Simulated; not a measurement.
The calculation used DFT PBE, scalar-relativistic, plane waves, PAW. All cells share a 420 eV cutoff and Γ-centred k meshes spaced about 0.3 Å⁻¹ or finer (0.25 for metals, 2π included). Collinear spin where magnetic atoms keep a moment.

Temperature and zero-point effects are left out.

Two forms of FeRe2Ge2P were relaxed alike.

A. (ferromagnetic moments up to 2.8 μB)

```yaml
crystal:
  lattice:
    - [4.19122, 0.00000, 0.00000]
    - [0.00000, 4.19122, 0.00000]
    - [0.00000, 0.00000, 5.46258]
  atoms:
    - { symbol: Fe, position: [0.50000, 0.50000, 0.17482] }
    - { symbol: Re, position: [0.50000, 0.00000, 0.86160] }
    - { symbol: Re, position: [0.00000, 0.50000, 0.86160] }
    - { symbol: Ge, position: [0.00000, 0.00000, 0.14632] }
    - { symbol: Ge, position: [0.00000, 0.00000, 0.58860] }
    - { symbol: P, position: [0.50000, 0.50000, 0.61972] }
```

B. (ferromagnetic moments up to 1.3 μB)

```yaml
crystal:
  lattice:
    - [3.28957, 0.00000, 0.00000]
    - [0.00000, 3.28957, 0.00000]
    - [0.00000, 0.00000, 7.83693]
  atoms:
    - { symbol: Fe, position: [0.00000, 0.00000, 0.00000] }
    - { symbol: Re, position: [0.50000, 0.00000, 0.74622] }
    - { symbol: Re, position: [0.00000, 0.50000, 0.25378] }
    - { symbol: Ge, position: [0.50000, 0.00000, 0.39972] }
    - { symbol: Ge, position: [0.00000, 0.50000, 0.60028] }
    - { symbol: P, position: [0.50000, 0.50000, 0.00000] }
```

Question: Which form is favoured at zero pressure, and by what margin per atom?

Answer: B is lower, by 134 meV/atom. A has space group P4mm (No. 99), 16.0 Å³/atom and no gap on its mesh; B has space group P-4m2 (No. 115), 14.1 Å³/atom and no gap. Counting Ge or P atoms around Fe and Re (for each partner element, those within 1.25 times its shortest distance or 1.15 times the sum of covalent radii, where it is the nearest in units of that sum or under 1.3; a plus sign parts groups by distance over the sum of covalent radii), A has Fe 1+5, Re 6 and B has Fe 4, Re 7. A holds Ge–Ge pairs (shortest 2.42 Å); in B the shortest Ge–Ge distance is 2.81 Å, near bonding range too. The denser one is the lower, and pressure would at first widen the difference. In A, Fe is surrounded by 1 P at 2.43 Å, 4 Re at 2.71 Å, 4 Ge at 2.97 Å and 1 P at 3.03 Å; Re has 2 P at 2.48 Å, 4 Ge at 2.57–2.61 Å, 2 Fe at 2.71 Å and 4 Re at 2.96 Å; Ge on its first site has 1 Ge at 2.42 Å, 4 Re at 2.61 Å, 4 Fe at 2.97 Å and 1 Ge at 3.05 Å; P is surrounded by 1 Fe at 2.43 Å, 4 Re at 2.48 Å, 4 Ge at 2.97 Å and 1 Fe at 3.03 Å; 1 more site not described. In B, Fe has 4 P at 2.33 Å and 4 Re at 2.58 Å; Re has 2 Fe at 2.58 Å, 2 P at 2.58 Å, 5 Ge at 2.59–2.72 Å and 4 Re at 3.29 Å; around Ge lie 5 Re at 2.59–2.72 Å and 4 Ge at 2.81 Å; around P lie 4 Fe at 2.33 Å and 4 Re at 2.58 Å. Both come from trial cells of a structure search.

Spin–orbit coupling, which can matter for Re, is left out. Another magnetic order may lie lower. Cells relaxed within their symmetry can be saddle points.

Timing: of two of the runs behind this (PBE cell relaxation; inputs of 6 atoms), the shorter took 7.4 min of wall time and the longer 7.5 min, on one thread of Arm Neoverse V2. Launch command: `dft run input.yaml --threads 1 --pin off --max-ram 2560MiB --backend cpu --events-out ev --progress --plain --runs-dir out`. The hosts were shared, so the times are rough. The program was a development build.
